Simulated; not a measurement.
wurtzite-structured PbO

The computed numbers are results of PBE, scalar-relativistic (no spin polarisation) in a plane-wave PAW code at 420 eV, 10×10×6 k-mesh, Gaussian smearing of 0.05 eV. The datasets are the program's generated set soft_2.

```cif
data_structure
_symmetry_space_group_name_H-M 'P 1'
_symmetry_Int_Tables_number 1
_cell_length_a 4.1997
_cell_length_b 4.1997
_cell_length_c 5.8509
_cell_angle_alpha 90.000
_cell_angle_beta 90.000
_cell_angle_gamma 120.000
_cell_volume 89.37
loop_
_atom_site_label
_atom_site_type_symbol
_atom_site_fract_x
_atom_site_fract_y
_atom_site_fract_z
_atom_site_occupancy
Pb1 Pb 0.66667 0.33333 0.01442 1
Pb2 Pb 0.33333 0.66667 0.51442 1
O1 O 0.66667 0.33333 0.61078 1
O2 O 0.33333 0.66667 0.11078 1
```

This is a trial structure; measured cells of the compound in the Crystallography Open Database are in space groups Pbcm, P4/nmm.

The geometry was relaxed with PBE and stays fixed; the gap of the first row includes a band path, the others are on their meshes. A negative pressure means that the level wants a smaller cell.

```tsv
level	k-mesh	gap (eV)	P (GPa)	rough cost (core-min)
PBE	10×10×6	1.91	0.0	–
PBEsol	10×10×6	1.87	-3.2	0.23
```

One more run on this cell gave a gap of 1.80 eV, a pressure of -0.2 GPa. Which level was it?
A. PBE with spin–orbit coupling (10×10×6)
B. HSE06 (6×6×4)
C. LDA (10×10×6)
D. r²SCAN (10×10×6, 500 eV)

A.

One more run on this cell gave a gap of 1.87 eV, a pressure of -5.5 GPa. Which level was it?
A. LDA (10×10×6)
B. PBE with spin–orbit coupling (10×10×6)
C. HSE06 (6×6×4)
D. r²SCAN (10×10×6, 500 eV)

A.

The levels offered and not asked for:
```csv
level,k-mesh,gap (eV),P (GPa),rough cost (core-min)
r²SCAN,"10×10×6, 500 eV",2.10,-2.3,0.6
HSE06,6×6×4,2.66,-2.1,2
```

**Reading the ladder.**

To first order a pressure P at this geometry moves the equilibrium volume by ΔV/V ≈ P/B0, with B0 = 50 GPa from PBE's equation of state: PBE with spin–orbit coupling −0.16/50.4 = −0.3 %, about 22.3 Å³/atom; r²SCAN −2.34/50.4 = −4.6 %, about 21.3 Å³/atom; PBEsol −3.17/50.4 = −6.3 %, about 20.9 Å³/atom; LDA −5.47/50.4 = −10.9 %, about 19.9 Å³/atom; HSE06 −2.06/50.4 = −4.1 %, about 21.4 Å³/atom (from 22.34). These are estimates, not relaxations, and those over 6 % overshoot where the cell shrinks, since it stiffens.

The pressures rise from LDA over PBEsol to PBE. The gradient terms favour an uneven density and so weaken the binding; PBEsol's are smaller than PBE's, and LDA has none.

Spin–orbit coupling narrows the gap on the mesh by 0.12 eV: it mixes and splits the levels near the band edges, and the outer parts move into the gap.

HSE06 widens the gap from 1.93 to 2.66 eV (meshes differ): its quarter of short-range exact exchange removes part of the self-interaction that holds occupied states too high in PBE.

Kohn–Sham gaps of semilocal functionals lie under measured ones, often by a third or more.

The hybrid's mesh is coarser. The hybrid's pressure is less tightly converged. Pressures are a third of the stress tensor's trace; costs are rough, on shared cores (Arm Neoverse V1).
